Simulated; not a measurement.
**LiH: a single-point run**

Aim: a sound single-point run of LiH. The structure is shown as the input types it. The cell is built on a prototype (zincblende) and needn't be the phase found in nature.

Program: an electronic-structure code. Level of theory: density functional or hybrid calculation with the settings of its input, plane waves (as first typed). These are calculated values, not measurements.

4 further runs of the same task are left out: 4 that didn't finish.

## (1) The starting structure

It takes space group F-43m (No. 216, cubic). Conventional cell: a = 4.290 Å, b = 4.290 Å, c = 4.290 Å, α = 90.00°, β = 90.00°, γ = 90.00°. Li (site symmetry -43m) is surrounded by 4 H at 1.86 Å. Around H (site symmetry -43m) lie 4 Li at 1.86 Å.

As a file:

```cif
data_structure
_symmetry_space_group_name_H-M 'F-43m'
_symmetry_Int_Tables_number 216
_cell_length_a 4.2902
_cell_length_b 4.2902
_cell_length_c 4.2902
_cell_angle_alpha 90.000
_cell_angle_beta 90.000
_cell_angle_gamma 90.000
_cell_volume 78.97
loop_
_atom_site_label
_atom_site_type_symbol
_atom_site_symmetry_multiplicity
_atom_site_Wyckoff_symbol
_atom_site_fract_x
_atom_site_fract_y
_atom_site_fract_z
_atom_site_occupancy
Li1 Li 4 a 0.00000 0.00000 0.00000 1
H1 H 4 d 0.25000 0.25000 0.75000 1
```

## (2) Running it

input.yaml reads:

```yaml
crystal:
  lattice:
    - [0.0, 2.1451220099, 2.1451220099]
    - [2.1451220099, 0.0, 2.1451220099]
    - [2.1451220099, 2.1451220099, 0.0]
  atoms:
    - { symbol: Li, position: [0.0, 0.0, 0.0] }
    - { symbol: H, position: [0.25, 0.25, 0.25] }
kpoints:
  mp_grid: { grid: [8, 8, 8] }
hamiltonian:
  xc: pbesol
scf:
  occupations: { method: methfessel_paxton, width: 4 }
  n_extra_bands: 4
output:
  forces: true
  stress: true
  eigenvalues: true
```

Launch:

```bash
$ dft run input.yaml --threads 4 --pin off --max-ram 3686MiB --backend cpu --events-out ev --progress --plain --runs-dir out
```

What happens when this is run?

The run converged and reported no error. That alone doesn't make the input a sound one.

Look at the input: scf.occupations.method is methfessel_paxton; scf.occupations.width is 4. Occupations are smeared over electronvolts, wider than many features of the bands.

The test: delete scf.occupations.width (the default then holds) and set scf.occupations.method to fixed.

Timing: of two timed runs behind this (inputs of 2 atoms), the shorter took 0.59 s of wall time and the longer 0.68 s, on 4 threads of Arm Neoverse N1. For example: PBEsol single point, 0.68 s. The hosts were shared with other jobs. The program was a development build.
